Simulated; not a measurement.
Method: DFT PBE, scalar-relativistic, plane waves, PAW. Settings: cutoff 420 eV, Γ-centred meshes spaced at most about 0.3 Å⁻¹, and about 0.25 Å⁻¹ or finer for metals (2π included), Gaussian smearing. No spin polarisation.

These are static total energies at zero pressure.

Two relaxed structures of Sb5Se:

A.

```
CELL_PARAMETERS angstrom
4.10095 0.00000 0.00000
-2.05047 3.55152 0.00000
0.00000 0.00000 12.03159
ATOMIC_POSITIONS crystal
Sb 0.00000 0.00000 0.83366
Sb 0.66667 0.33333 0.67343
Sb 0.00000 0.00000 0.50000
Sb 0.66667 0.33333 0.32657
Sb 0.00000 0.00000 0.16634
Se 0.66667 0.33333 0.00000
```

B.

```
CELL_PARAMETERS angstrom
3.74250 0.00000 0.00000
0.00000 3.74250 0.00000
0.00000 0.00000 11.24418
ATOMIC_POSITIONS crystal
Sb 0.50000 0.50000 0.32517
Sb 0.50000 0.50000 0.67483
Sb 0.00000 0.00000 0.15946
Sb 0.00000 0.00000 0.84054
Sb 0.00000 0.00000 0.50000
Se 0.50000 0.50000 0.00000
```

Question: Which would you expect to be lower, and how large is the difference?

Answer: A is lower, by 86 meV/atom. A has space group P-6m2 (No. 187), 29.2 Å³/atom and no gap on its mesh; B has Sb and Se ordered on bcc sites, space group P4/mmm (No. 123), 26.2 Å³/atom and no gap. Counting Sb atoms around Se (those within 1.25 times the shortest such distance or 1.15 times the sum of covalent radii; a plus sign parts nearer from farther groups; the shortest distance is added where it is long for a bond), A has Se 6 from 3.1 Å and B has Se 8+2 from 3.2 Å. A holds Sb–Sb nets (shortest 3.05 Å); in B the shortest Sb–Sb distance is 3.24 Å, near bonding range too. The lower one is the more open, so pressure narrows the difference. Even the lower one lies +0.13 eV/atom against the reference forms of the elements (uncorrected), so neither is stable at this level. In A, around Sb on a site of symmetry 3m lie 3 Sb at 3.05 Å and 3 Se at 3.10 Å; Sb on a second site of symmetry 3m is surrounded by 6 Sb at 3.05–3.16 Å; Se is surrounded by 6 Sb at 3.10 Å; 1 more site not described. In B, Sb on a site of symmetry 4mm has 8 Sb at 3.24–3.30 Å, 1 Se at 3.66 Å and 5 Sb at 3.74–3.93 Å; Sb on a second site of symmetry 4mm has 4 Se at 3.20 Å, 4 Sb at 3.24 Å and 6 Sb at 3.59–3.83 Å; around Se lie 8 Sb at 3.20 Å, 2 Sb at 3.66 Å and 4 Se at 3.74 Å; 1 more site not described. Both come from invented guesses.

These runs have no spin–orbit coupling, which can matter for Sb. Cells relaxed within their symmetry can be saddle points.

The preference for A fits the p bonding of antimony and selenium, which favours a few directed contacts over the many longer ones of a bcc-like packing. Such packing suits antimony only under strong compression, in line with B's smaller volume. Even in A, the Sb–Se contacts of 3.10 Å are long for ordinary two-centre bonds, which suggests weak, delocalised bonding.

The coordinates of A also place the neighbours of each atom in a trigonal prism, whereas elemental antimony has a distorted octahedral arrangement. The prism lacks the opposite pairs of neighbours that a p orbital can bind along one axis, and the mirror planes through Se and the central Sb prevent these atoms from forming short and long bonds on opposite sides. Both features probably contribute to the positive energy against the elements.

The missing gap follows from electron counting: each cell holds an odd number of valence electrons, so without spin polarisation a band must remain partly filled. It is therefore no evidence of especially metallic bonding in either structure.
